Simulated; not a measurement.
**How an unstable CaZr3 structure lowers its energy**

Theory: DFT PBE, scalar-relativistic, plane waves, PAW. Settings: cutoff 420 eV, Γ-centred meshes no coarser than 0.19 Å⁻¹ for metals and 0.3 Å⁻¹ for insulators (2π included), Gaussian smearing.

The start was the A15 type (Pm-3n, No. 223), relaxed within its symmetry. A cell of 8 atoms (1 times the primitive one) was then disturbed at random, relaxed without symmetry and relaxed once more on a fine mesh. For metals, differences of a few meV/atom aren't resolved.

Before:

```
Ca Zr
1.0
     5.88125    0.00000    0.00000
     0.00000    5.88125    0.00000
     0.00000    0.00000    5.88125
Ca Zr
2 6
Direct
  0.00000 0.00000 0.00000
  0.50000 0.50000 0.50000
  0.00000 0.50000 0.25000
  0.00000 0.50000 0.75000
  0.25000 0.00000 0.50000
  0.75000 0.00000 0.50000
  0.50000 0.75000 0.00000
  0.50000 0.25000 0.00000
```

After:

Space group R32:H (No. 155). a = 9.327 Å, b = 9.327 Å, c = 8.362 Å, α = 90.00°, β = 90.00°, γ = 120.00°
```tsv
atom	site	symmetry	x	y	z
Ca	6c	3.	0.0000	0.0000	0.2212
Zr	9e	.2	0.7110	0.7110	0.5000
Zr	9d	.2	0.9905	0.6571	0.3333
```

Is this a distortion of the same structure or a reconstruction, and what lowers the energy?

A distortion: the Ca–Zr network is kept, and Pm-3n (No. 223) becomes R32 (No. 155). Each Zr has on average 6 Zr contacts in place of 10, shorter on average (3.47 → 3.12 Å); Ca–Ca bonds form, at 3.70 Å.

What does it gain?

201 meV/atom, with the volume going from 25.43 to 26.25 Å³/atom. Against the elements the energy goes from 0.52 to 0.32 eV/atom, so the compound stays hypothetical.

Cost: 4 runs of about 7.9 core-minutes in all, on Intel Xeon 6975P-C (Granite Rapids) (shared hosts).